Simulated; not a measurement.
The elements of this relaxed trial crystal are hidden behind letters.

```
lattice vectors (Å)
   3.2142   -3.1892    0.0000
   3.2142    3.1892    0.0000
  -0.0302    0.0000    8.8942
fractional positions
X 0.5024 0.3678 0.9933
X 0.3678 0.5024 0.4933
Z 0.9974 0.8622 0.7589
Z 0.8622 0.9974 0.2589
Q 0.1537 0.0228 0.4966
Q 0.0228 0.1537 0.9966
Q 0.5189 0.5751 0.7512
Q 0.5751 0.5189 0.2512
```

Computed with an electronic-structure code, DFT PBE, scalar-relativistic, plane waves, PAW. Cutoff 420 eV, Γ-centred 6×6×4 mesh (8-atom cell), Gaussian smearing of 0.02 eV, no spin polarisation.

| Quantity | Value |
| --- | --- |
| Space group | Cc (No. 9) |
| Conventional cell | a = 6.428 Å, b = 6.378 Å, c = 8.894 Å, β = 90.2° |
| Volume per atom | 22.79 Å³ |
| Density | 4.41 g/cm³ |
| Energy over the elements | −0.540 eV/atom |
| Gap on the 6×6×4 mesh of the 8-atom cell | 1.11 eV |

Energies are uncorrected and count from the elements' standard states at the same level.

Question: X is a d-block element of period 4, Z is a d-block element of period 5 and Q is a p-block element of period 3. Which elements are they?

Answer: X = Zn, Z = Cd, Q = S, so the formula is ZnCdS2. Density times volume gives a mean mass of 4.41 × 22.79/1.6605 = 60.5 u per atom, and this set has 60.5 u. Zn is surrounded by 4 S at 2.35–2.54 Å; around Cd lie 4 S at 2.49–2.69 Å; S on its first site has 1 Zn at 2.39 Å, 2 Cd at 2.49–2.55 Å and 1 Zn at 2.54 Å; 1 more site not described. Other sets within the hints have nearly the same mass, so mass alone doesn't settle it; this one was computed.

Kohn–Sham gaps at this level usually fall short of measured ones. This cell was reached by moving the atoms of another relaxed cell at random and relaxing again, last within the group found; it had no such test of its own. Another cell of ZnCdS2 relaxed alike, in P-4m2, lies 183 meV/atom lower, so this cell isn't the stable form at this level.

Wall-clock times, where recorded: PBE single point (8 atoms), 5.6 s; PBE cell relaxation (3 runs, 4 to 8 atoms), 34 s to 2 min each. They ran on one thread of Intel Xeon Platinum 8488C (Sapphire Rapids). Launch command: `dft run input.yaml --threads 1 --pin off --max-ram 2560MiB --backend cpu --events-out ev --progress --plain --runs-dir out`. The times give a sense of scale, and aren't a controlled comparison. The hosts were shared, and the program was a development build.
